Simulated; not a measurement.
# Relaxing iron (A15)

The calculation used DFT, LDA (PW92), plane waves (420 eV) with PAW, scalar-relativistic. (PAW data from PBE, frozen cores regenerated.)

k-point mesh 6×6×6, Fermi-Dirac smearing 0.1 eV, no spin polarisation. Cell and atoms relax.

Starting structure:

```
Fe
1.0
     4.55029    0.00000    0.00000
     0.00000    4.55029    0.00000
     0.00000    0.00000    4.55029
Fe
8
Direct
  0.00000 0.00000 0.00000
  0.50000 0.50000 0.50000
  0.25000 0.00000 0.50000
  0.75000 0.00000 0.50000
  0.50000 0.25000 0.00000
  0.50000 0.75000 0.00000
  0.00000 0.50000 0.25000
  0.00000 0.50000 0.75000
```

Problem. The pressure at the start is -39.1 GPa. By how much does the volume change?

Solution. From 11.78 to 9.81 Å³ per atom, -16.7 %. The final cell has a = 4.281 Å.

Problem. How much energy does the relaxation gain?

Solution. 285.2 meV per atom.

Spin polarisation is off here; a magnetic state may lie lower.

Run time: the run behind this (8 atoms in its input) took 51 s (wall time) on 2 threads (processor not recorded). The program was a development build.
